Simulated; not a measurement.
# Puckered SnTe bilayer (AB) in a perpendicular field

What dipole does a perpendicular field induce in the puckered SnTe bilayer (AB), and does the gap follow? A positive field points along +c.

Main program and level: unnamed code; plane-wave DFT, LDA, built-in PAW, in the first sound run; inputs show where later runs differ.

Most raw output is cut from this account.

### Step 1. Starting point

The cell holds 8 atoms: 4 Sn and 4 Te. Its edges and angles: a = 4.570 Å, b = 4.550 Å, c = 48.962 Å, α = 90.0°, β = 90.0°, γ = 90.0°. Regions: layer 1: puckered SnTe, 4 atoms (2 Sn and 2 Te); layer 2: puckered SnTe, 4 atoms (2 Sn and 2 Te). Vacuum lies along c.

### Step 2. Relaxing the slab

The starting cell is a guess, so the in-plane lattice and the atoms are relaxed first, with the slab cut off from its images along the normal.

The input, input.yaml:

```yaml
crystal:
  lattice:
    - [4.57, 0.0, 0.0]
    - [0.0, 4.55, 0.0]
    - [0.0, 0.0, 48.9616000003]
  atoms:
    - { symbol: Sn, position: [0.06, 0.0, 0.4084833829] }
    - { symbol: Te, position: [0.44, 0.5, 0.4105257998] }
    - { symbol: Te, position: [0.94, 0.0, 0.4673213294] }
    - { symbol: Sn, position: [0.56, 0.5, 0.4693637463] }
    - { symbol: Sn, position: [0.06, 0.5, 0.5306362537] }
    - { symbol: Te, position: [0.44, 0.0, 0.5326786706] }
    - { symbol: Te, position: [0.94, 0.5, 0.5894742002] }
    - { symbol: Sn, position: [0.56, 0.0, 0.5915166171] }
  periodic: [true, true, false]
kpoints:
  mp_grid: { grid: [8, 8, 1] }
hamiltonian:
  xc: lda
scf:
  occupations: { method: fermi_dirac, width: 0.05 }
  convergence: { dr2_threshold: 1.0e-09 }
relax:
  f_tol: 0.004
  max_steps: 90
  cell: {}
output:
  write_potential: true
  write_density: true
  volumetric_format: npy
```

Command:

```sh
> dft run input.yaml --threads 4 --pin off --max-ram 12288MiB --backend cpu --events-out ev --progress --plain --runs-dir out
```

Elapsed: 13 min, on 4 threads of Arm Neoverse V1, shared host; peak memory 2.2 GiB.

Relaxation path:

| step | energy less that of the first step (eV) | largest force component (eV/Å) | volume (Å³) |
| --- | --- | --- | --- |
| 1 | 0.0000 | 0.8504 | 1018.08 |
| 2 | -0.4252 | 0.2986 | 995.13 |
| 3 | -0.4682 | 0.1472 | 977.59 |
| 4 | -0.4519 | 0.1706 | 965.74 |
| 5 | -0.4882 | 0.1130 | 976.86 |
| 6 | -0.4981 | 0.0171 | 966.81 |
| 7 | -0.4935 | 0.0881 | 970.62 |
| 8 | -0.4990 | 0.0016 | 968.15 |
| 9 | -0.4989 | 0.0072 | 968.59 |
| 10 | -0.4989 | 0.0034 | 968.32 |
| 11 | -0.4989 | 0.0056 | 968.78 |
| 12 | -0.4990 | 0.0002 | 968.53 |
| 13* | -0.4967 | 0.0003 | 968.53 |

Relaxation steps marked * repeat the geometry before them on a plane-wave basis chosen anew for their cell, so energy and pressure can jump there. Relaxation steps 4, 7 were tried and not accepted.

Forces are held to the 4 operations that the run works with; a distortion that breaks them can't arise in this run.

| cell as run | before | after | change |
| --- | --- | --- | --- |
| a (Å) | 4.570 | 4.484 | -1.9 % |
| b (Å) | 4.550 | 4.411 | -3.0 % |

The atoms that moved most (Å, along periodic axes as changes of fractional coordinates times the final cell, across vacuum about the mean position):

```csv
atom,dx,dy,dz,length
Te2,0.216,0.000,-0.112,0.243
Te7,0.216,0.000,0.112,0.243
Sn5,-0.219,0.000,0.099,0.240
Sn4,-0.219,0.000,-0.099,0.240
Sn1,-0.209,0.000,0.085,0.226
Sn8,-0.209,0.000,-0.085,0.226
Te6,0.212,0.000,-0.069,0.223
Te3,0.212,0.000,0.069,0.223
```

This step gave:

| Property | Result |
| --- | --- |
| energy at zero smearing | -50828.3104 eV |

The lattice constant a goes from 4.570 to 4.484 Å.

### Step 3. Single point, field 0, start network

A sawtooth potential applies the field, turning back in the middle of the vacuum. With the dipole correction the typed value is the field outside the slab. The induced dipole is small, so the SCF threshold is tight.

The cell differs from the one that the last finished run ended in (c 48.962 → 26.986 Å).

The input, input.yaml:

```yaml
crystal:
  lattice:
    - [4.4842619333, 0.0, 0.0]
    - [0.0, 4.4112854889, 0.0]
    - [0.0, 0.0, 26.9855730281]
  atoms:
    - { symbol: Sn, position: [0.0133671746, 0.0, 0.3370959579] }
    - { symbol: Te, position: [0.4881832774, 0.5, 0.3335115393] }
    - { symbol: Te, position: [0.9872998912, 0.0, 0.443281503] }
    - { symbol: Sn, position: [0.5111496567, 0.5, 0.4407546364] }
    - { symbol: Sn, position: [0.0111496567, 0.5, 0.5592453636] }
    - { symbol: Te, position: [0.4872998912, 0.0, 0.556718497] }
    - { symbol: Te, position: [0.9881832774, 0.5, 0.6664884607] }
    - { symbol: Sn, position: [0.5133671746, 0.0, 0.6629040421] }
kpoints:
  mp_grid: { grid: [10, 10, 1] }
  band_path:
    path:
      - [0, 0, 0]
      - [0.5, 0, 0]
      - [0.5, 0.5, 0]
      - [0, 0, 0]
      - [0, 0.5, 0]
      - [0.5, 0.5, 0]
    npoints: 16
hamiltonian:
  xc: lda
scf:
  occupations: { method: fermi_dirac, width: 0.05 }
  convergence: { dr2_threshold: 1.0e-10 }
efield:
  axis: 3
  dipole_correction: true
  ramp_position: 0.97
  ramp_width: 0.06
  amplitude: 0
output:
  dos: { projected: true, e_range: [-6, 5] }
  bader: true
  write_potential: true
  write_density: true
  volumetric_format: npy
  elf: true
```

Wall time 2.1 min (4 threads); peak memory 2.5 GiB.

Numbers from this step:

```yaml
energy_at_zero_smearing: -50828.3173 eV
dipole_along_the_normal: -3.17e-7 e·Å
gap_along_the_path: 0.3226 eV
smallest_direct_gap_along_the_path: 0.4023 eV
ionisation_energy_upper_face: 4.231 eV
electron_affinity_upper_face: 3.909 eV
gap_the_smaller_of_path_and_mesh: 0.3226 eV
```

Running mean over a fixed 2.7 Å (it still follows the layers) of the planar mean; the ramp of the sawtooth is left out. Table of electron's electrostatic potential energy less the Fermi level by z:

```
z (Å)  electron's electrostatic potential energy less the Fermi level (eV)
    4                                                                 4.04
    5                                                                 4.04
    6                                                                 3.97
    7                                                                 2.83
    8                                                                0.313
    9                                                                -1.87
   10                                                                -1.57
   11                                                                -1.59
   12                                                                -1.95
   13                                                               -0.801
   14                                                               -0.797
   15                                                                -1.96
   16                                                                -1.59
   17                                                                -1.56
   18                                                                -1.86
   19                                                                0.348
   20                                                                 2.87
   21                                                                 3.97
   22                                                                 4.04
   23                                                                 4.04
```

The density of states has structure finer than the step of the table below, so its rows give means over 0.25 eV, whole bins alone (the curve runs from -6 to 2.13 eV). Peaks (eV: height): -4.590: 6.63, -3.190: 8.73, -2.800: 6.71, -2.000: 8.98, -1.340: 8.21, -0.870: 7.38, 0.510: 8.48.

Density of states against energy, zero at the Fermi level of the run, which the smearing sets inside the gap; means over each step:

energy (eV), density of states (states/eV a cell) and a bar:
```
    -5.75       0.66 ##
    -5.50       0.05 
    -5.25       1.16 ####
    -5.00       1.78 #######
    -4.75       1.88 #######
    -4.50       4.36 ################
    -4.25       3.21 ############
    -4.00       5.44 ####################
    -3.75       5.94 ######################
    -3.50       4.80 ##################
    -3.25       6.60 ########################
    -3.00       5.95 ######################
    -2.75       6.27 #######################
    -2.50       6.03 ######################
    -2.25       7.47 ###########################
    -2.00       8.19 ##############################
    -1.75       5.36 ####################
    -1.50       4.77 #################
    -1.25       5.45 ####################
    -1.00       5.26 ###################
    -0.75       4.72 #################
    -0.50       1.09 ####
    -0.25       0.12 
     0.00       0.00 
     0.25       0.55 ##
     0.50       5.55 ####################
     0.75       4.44 ################
     1.00       5.17 ###################
     1.25       4.71 #################
     1.50       4.99 ##################
     1.75       5.37 ####################
     2.00       6.01 ######################
```

Projected DOS per atom over height of the atomic layer and energy from the Fermi level. Layers: SnTe SnTe SnTe SnTe from below.

Values in states/eV, 22 rows by 4 columns, each cell a mean:
```
0.70 0.63 0.63 0.70
0.63 0.57 0.57 0.63
0.65 0.54 0.54 0.65
0.55 0.58 0.58 0.55
0.46 0.48 0.48 0.46
0.01 0.01 0.01 0.01
0.03 0.03 0.03 0.03
0.44 0.38 0.38 0.44
0.67 0.61 0.61 0.67
0.60 0.69 0.69 0.60
0.71 0.70 0.70 0.71
1.02 0.98 0.98 1.02
0.80 0.71 0.71 0.80
0.87 0.65 0.65 0.87
0.87 0.68 0.68 0.87
0.63 0.69 0.69 0.63
0.61 0.72 0.72 0.61
0.38 0.51 0.51 0.38
0.30 0.38 0.38 0.30
0.18 0.25 0.25 0.18
0.02 0.03 0.03 0.02
0.09 0.09 0.09 0.09
```
Columns: height of the atomic layer (Å) from 9.05 to 17.9; rows upwards: energy from the Fermi level (eV) from -5.96 to 2.05.

The electronic bands at the labelled points (eV, zero at the Fermi level of the run, which the smearing sets inside the gap):

```
  point  band 57  band 58  band 59  band 60  band 61  band 62  band 63  band 64
      Γ    -2.13    -2.03    -1.36    -0.96     0.49     1.92     2.41     2.45
halfway    -1.55    -1.47    -1.04    -0.98     0.55     1.27     1.51     1.72
      X    -0.94    -0.94    -0.54    -0.54     0.62     0.62     0.64     0.64
halfway    -2.21    -2.21    -1.83    -1.83     1.61     1.61     2.55     2.55
      S    -2.20    -2.20    -2.19    -2.19     2.02     2.02     2.25     2.25
halfway    -1.84    -1.62    -0.76    -0.55     0.58     0.66     1.06     1.67
      Γ    -2.13    -2.03    -1.36    -0.96     0.49     1.92     2.41     2.45
halfway    -1.61    -1.55    -0.98    -0.83     0.36     1.29     1.42     1.60
      Y    -1.12    -0.93    -0.68    -0.68     0.18     0.56     0.60     0.72
halfway    -2.46    -2.15    -1.94    -1.60     1.34     1.81     2.21     2.45
      S    -2.20    -2.20    -2.19    -2.19     2.02     2.02     2.25     2.25
```

Electrostatic potential energy in the ca plane at fractional y = 0.000, with atoms of Sn and Te within 0.2 Å of it. With pseudopotentials it is smooth inside the atoms' cores, unlike the true potential.

Ten even steps from '0' (-15 eV) to '9' (21 eV), each cell a mean:
```
55555555555555555542059602411998025555555555
55555555555555555554101013430241035555555555
55555555555555555555422234543101345554334555
55555555555555555555544455555444555531001344
55555555555555555555555555555555555411650143
55555555555555555555555555555555555306994032
55555555555555555555555555555555555306993033
55555555555555555555554455555555555410430244
55555555555555555555432344554434455541002455
55555555555555555554200013442000245554444555
55555555555555555543048502420463035555555555
55555555555555555542089811311999125555555555
```
Columns run along c (16.0 Å, from fractional 0.04 to 0.63 of the cell; values clipped at the 3rd and 97th percentile), rows up along a (4.5 Å). Atoms in or near the plane, at fractional coordinates: Sn at (0.34, 0.01), Te at (0.44, 0.99), Te at (0.56, 0.49).

ELF in the ca plane at fractional y = 0.000, with atoms of Sn and Te within 0.2 Å of it. It is the smooth field of the valence electrons, not physical close to the nuclei.

Values, 7 rows by 16 columns, each cell a mean:
```
0.00 0.00 0.00 0.00 0.00 0.08 0.55 0.35 0.18 0.46 0.31 0.28 0.43 0.12 0.18 0.07
0.00 0.00 0.00 0.00 0.00 0.02 0.23 0.41 0.32 0.31 0.54 0.55 0.26 0.50 0.56 0.29
0.00 0.00 0.00 0.00 0.00 0.00 0.03 0.12 0.12 0.08 0.31 0.29 0.28 0.49 0.36 0.50
0.00 0.00 0.00 0.00 0.00 0.00 0.02 0.06 0.08 0.04 0.08 0.07 0.36 0.32 0.14 0.52
0.00 0.00 0.00 0.00 0.00 0.00 0.06 0.21 0.20 0.13 0.36 0.36 0.25 0.50 0.39 0.47
0.00 0.00 0.00 0.00 0.00 0.03 0.31 0.38 0.28 0.36 0.54 0.55 0.29 0.43 0.52 0.23
0.00 0.00 0.00 0.00 0.00 0.09 0.57 0.28 0.09 0.47 0.29 0.25 0.45 0.10 0.14 0.05
```
Columns run along c (16.0 Å, from fractional 0.04 to 0.63 of the cell), rows up along a (4.5 Å). Atoms in or near the plane, at fractional coordinates: Sn at (0.34, 0.01), Te at (0.44, 0.99), Te at (0.56, 0.49).

Valence density in the ca plane at fractional y = 0.000, with atoms of Sn and Te within 0.2 Å of it. It is the smooth field of the valence electrons, not physical close to the nuclei.

Ten steps, logarithmic in the rise over the least value, from '0' (0 e/Å³) to '9' (15 e/Å³), each cell a mean:
```
00000000000000000012478752235898521000000000
00000000000000000001345532124676321001111000
00000000000000000001122211112333211112221111
00000000000000000000011100011121111123443211
00000000000000000000000000000111001236775322
00000000000000000000000000000000001247997322
00000000000000000000000000000000001247996322
00000000000000000000011100000111001135764321
00000000000000000000122211111222110123332211
00000000000000000001245431122343211011221100
00000000000000000012478742224776421000110000
00000000000000000012589863236998521000000000
```
Columns run along c (16.0 Å, from fractional 0.04 to 0.63 of the cell), rows up along a (4.5 Å). Atoms in or near the plane, at fractional coordinates: Sn at (0.34, 0.01), Te at (0.44, 0.99), Te at (0.56, 0.49).

The gap is 0.32 eV, with the valence edge 4.23 eV and the conduction edge 3.91 eV under the upper vacuum level. Spin-orbit coupling, left out in this run, matters for the bands of elements this heavy.

### Step 4. Atoms held, field 0.1 V/Å

input.yaml, as its differences from that of step 3:

```diff
@@ -33,8 +33,6 @@
   dipole_correction: true
-  ramp_position: 0.97
-  ramp_width: 0.06
-  amplitude: 0
+  ramp_position: 0.9659
+  ramp_width: 0.0682
+  amplitude: 0.1
 output:
-  dos: { projected: true, e_range: [-6, 5] }
-  bader: true
   write_potential: true
@@ -42,2 +40 @@
   volumetric_format: npy
-  elf: true
```

Elapsed: 2 min, on 4 threads; peak memory 2.1 GiB; 7.9 min of CPU time.

The dipole is 0.126 e·Å, and the gap 0.322 eV.

### Step 5. Atoms held, field -0.1 V/Å

input.yaml, as its differences from that of step 4:

```diff
@@ -35,3 +35,3 @@
   ramp_width: 0.0682
-  amplitude: 0.1
+  amplitude: -0.1
 output:
```

Elapsed: 2 min, on 4 threads; peak memory 2.1 GiB; 8 min of CPU time.

The dipole is -0.126 e·Å, and the gap 0.322 eV.

### Step 6. Single point, field 0.2 V/Å

input.yaml, as its differences from that of step 5:

```diff
@@ -35,3 +35,3 @@
   ramp_width: 0.0682
-  amplitude: -0.1
+  amplitude: 0.2
 output:
```

It took 2.1 min on 4 threads; peak memory 2.1 GiB.

The dipole is 0.253 e·Å, and the gap 0.319 eV.

### Step 7. Single point, field -0.2 V/Å

input.yaml, as its differences from that of step 6:

```diff
@@ -35,3 +35,3 @@
   ramp_width: 0.0682
-  amplitude: 0.2
+  amplitude: -0.2
 output:
```

Wall time 2.1 min (4 threads); peak memory 2.1 GiB; 8.1 min of CPU time.

The dipole is -0.253 e·Å, and the gap 0.319 eV.

### Step 8. Single point, field 0.35 V/Å

input.yaml, as its differences from that of step 7:

```diff
@@ -33,6 +33,8 @@
   dipole_correction: true
-  ramp_position: 0.9659
-  ramp_width: 0.0682
-  amplitude: -0.2
+  ramp_position: 0.9442
+  ramp_width: 0.1116
+  amplitude: 0.35
 output:
+  dos: { projected: true, e_range: [-6, 5] }
+  bader: true
   write_potential: true
@@ -40 +42,2 @@
   volumetric_format: npy
+  elf: true
```

Run time: 2.4 min. Hardware: 4 threads; peak memory 2.5 GiB.

The dipole is 0.443 e·Å, and the gap 0.313 eV.

### Step 9. Response, atoms held

This step: plane-wave DFT, LDA, built-in PAW; response to a field along the normal, atoms held.

The dipoles give the slope, and the difference of two potentials shows where the field is screened.

Numbers from this step:

```yaml
equivalent_conductor_thickness_p_eps_0ae: 11.56 Å
distance_between_the_outer_atoms: 8.986 Å
```

Dipole of the cell against applied field:

```csv
applied field (V/Å),dipole of the cell (e·Å)
-0.200,-0.253
-0.100,-0.126
0.000,0
0.100,0.126
0.200,0.253
0.350,0.443
```

Local field over the applied field, running mean. From the potentials at -0.1 and 0.1 V/Å; running mean over 2.5 Å. Table of local field over applied field by z:

| z (Å) | local field over applied field |
| --- | --- |
| 4.5 | 0.997 |
| 5.0 | 0.992 |
| 5.5 | 0.976 |
| 6.0 | 0.938 |
| 6.5 | 0.854 |
| 7.0 | 0.708 |
| 7.5 | 0.523 |
| 8.0 | 0.341 |
| 8.5 | 0.186 |
| 9.0 | 0.0728 |
| 9.5 | 0.0229 |
| 10.0 | 0.0193 |
| 10.5 | 0.0221 |
| 11.0 | 0.0165 |
| 11.5 | 0.0171 |
| 12.0 | 0.0391 |
| 12.5 | 0.0698 |
| 13.0 | 0.0869 |
| 13.5 | 0.0899 |
| 14.0 | 0.0867 |
| 14.5 | 0.0690 |
| 15.0 | 0.0382 |
| 15.5 | 0.0168 |
| 16.0 | 0.0167 |
| 16.5 | 0.0222 |
| 17.0 | 0.0192 |
| 17.5 | 0.0235 |
| 18.0 | 0.0753 |
| 18.5 | 0.190 |
| 19.0 | 0.346 |
| 19.5 | 0.528 |
| 20.0 | 0.713 |
| 20.5 | 0.857 |
| 21.0 | 0.939 |
| 21.5 | 0.977 |
| 22.0 | 0.992 |
| 22.5 | 0.997 |

Electrons, planar mean, per unit field. Table of induced electron density by z:

z (Å), induced electron density (e/Å³ per V/Å) and a bar from the least value:
```
      4.5    0.00001 ###############
      5.0    0.00004 ###############
      5.5    0.00011 ###############
      6.0    0.00031 ################
      6.5    0.00080 ##################
      7.0    0.00182 #######################
      7.5    0.00326 #############################
      8.0    0.00362 ##############################
      8.5    0.00105 ###################
      9.0   -0.00025 ##############
      9.5   -0.00001 ###############
     10.0    0.00028 ################
     10.5   -0.00013 ###############
     11.0   -0.00027 ##############
     11.5    0.00026 ################
     12.0    0.00026 ################
     12.5   -0.00070 ############
     13.0   -0.00134 #########
     13.5    0.00002 ###############
     14.0    0.00136 #####################
     14.5    0.00066 ##################
     15.0   -0.00028 ##############
     15.5   -0.00025 ##############
     16.0    0.00028 ################
     16.5    0.00012 ################
     17.0   -0.00029 ##############
     17.5    0.00003 ###############
     18.0    0.00024 ################
     18.5   -0.00113 ##########
     19.0   -0.00364 
     19.5   -0.00322 ##
     20.0   -0.00178 ########
     20.5   -0.00078 ############
     21.0   -0.00030 ##############
     21.5   -0.00010 ###############
     22.0   -0.00004 ###############
     22.5   -0.00001 ###############
```

The smaller of the gaps on the path and on the k-mesh, counted as 0 under 0.03 eV. Table of gap by applied field:

```csv
applied field (V/Å),gap (eV)
-0.200,0.319
-0.100,0.322
0.000,0.323
0.100,0.322
0.200,0.319
0.350,0.313
```

By hand: between -0.1 and 0.1 V/Å the dipole changes by 0.2528 e·Å, a slope of 1.264 e·Å²/V. A perfect conductor of thickness t has p = ε₀AEt, so t = 180.95 × 1.264 / 19.781 = 11.56 Å (e/ε₀ = 180.95 V·Å, A in Å²).

The induced dipole is that of a conductor 11.56 Å thick.

### Step 10. Relaxing in the field, field 0.1 V/Å

This step: plane-wave DFT, LDA, built-in PAW.

Now the atoms may follow the field. A weak field makes forces of meV/Å to tens of meV/Å, so the force tolerance is set well below the usual one.

input.yaml, the sections that differ from step 8:

```yaml
kpoints:
  mp_grid: { grid: [8, 8, 1] }
efield:
  axis: 3
  dipole_correction: true
  ramp_position: 0.9659
  ramp_width: 0.0682
  amplitude: 0.1
relax:
  f_tol: 0.001
  max_steps: 60
output:
  write_potential: true
  write_density: true
  volumetric_format: npy
# crystal, hamiltonian, scf: as in step 8
```

Run time: 2.8 min. Hardware: 4 threads; peak memory 1.3 GiB.

No atom moved by 0.005 Å in the relaxation.

Numbers from this step:

```yaml
energy_at_zero_smearing: -50828.3167 eV
dipole_along_the_normal: 0.1280 e·Å
```

The relaxation took 7 steps and lowered the energy by 8.2e-5 eV; the largest force on the free atoms ends at 3.6e-4 eV/Å.

The dipole is 0.128 e·Å, and the gap on the mesh 0.394 eV.

[end of part 1 of 2]

[Logs are printed without paths, hosts, clocks, repeated set-up lines and the standing remarks that a program may print on its own settings, such as how far it seeks lower states.]

[Hosts, paths, dates, database ids (printed as entryN), source tags and the programs' standing remarks are cut or masked in the printed files.]

[Maps of the electrostatic potential energy from the program leave out the sawtooth potential of an applied field or a dipole correction, so their vacuum need not be flat; planar profiles and work functions include it.]

[The density of states shown here was stored with 400 of the rows of the run's finer table, so its peaks can read low, often by over a quarter, or be missed, and its means over a window can be off by a tenth or more.]
